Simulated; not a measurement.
All numbers below come from DFT PBE, scalar-relativistic, plane waves, PAW. Settings: cutoff 420 eV, Γ-centred meshes spaced at most about 0.3 Å⁻¹, and about 0.25 Å⁻¹ or finer for metals (2π included), Gaussian smearing. No spin polarisation in the final relaxations.

These are static total energies at zero pressure.

Two relaxed structures of Zn₄S₃O:

A. Space group I4/mmm (No. 139), tetragonal, a = 4.901 Å, c = 10.064 Å. Zn on a site of symmetry mmm has 2 O at 2.45 Å and 4 S at 2.45–2.52 Å; Zn on a site of symmetry 4mm has 1 O at 2.05 Å, 4 S at 2.50 Å and 1 S at 2.99 Å; S on a site of symmetry -4m2 is surrounded by 6 Zn at 2.50–2.52 Å; S on a site of symmetry 4/mmm is surrounded by 4 Zn at 2.45 Å; O is surrounded by 2 Zn at 2.05 Å and 4 Zn at 2.45 Å.

B. Space group Cmmm (No. 65), orthorhombic, a = 7.039 Å, b = 9.656 Å, c = 3.557 Å. Zn on a site of symmetry m2m is surrounded by 1 O at 2.13 Å, 4 S at 2.52 Å and 1 S at 2.70 Å; Zn on a site of symmetry 2mm has 4 S at 2.41–2.50 Å and 2 O at 2.51 Å; S on a site of symmetry 2/m is surrounded by 6 Zn at 2.41–2.52 Å; S on a site of symmetry mmm has 4 Zn at 2.50 Å and 2 Zn at 2.70 Å; O is surrounded by 2 Zn at 2.13 Å and 4 Zn at 2.51 Å.

**Question.** Which is lower in energy, and by how much?

**Answer.** A is lower, by 44 meV/atom. A has S and O ordered on rock salt sites, space group I4/mmm (No. 139), 15.1 Å³/atom and no gap on its mesh; B has S and O ordered on rock salt sites, space group Cmmm (No. 65), 15.1 Å³/atom and no gap. The shortest distance is 2.05 Å (Zn–O) in A and 2.13 Å (Zn–O) in B. Both come from invented guesses. A third cell relaxed alike, in P-4m2, lies 285 meV/atom below the lower of the two.

The zero gap of I4/mmm, Cmmm may come from the functional, which often closes small gaps. Cells relaxed within their symmetry can be saddle points.

Cost: 3 of the runs behind this (PBE cell relaxation; inputs of 8 atoms) took 33 to 68 s of wall time each, on one thread of AMD EPYC 9R45 (Zen 5). Launch command: `dft run input.yaml --threads 1 --pin off --max-ram 2560MiB --backend cpu --events-out ev --progress --plain --runs-dir out`. The hosts were shared, and the program was a development build.
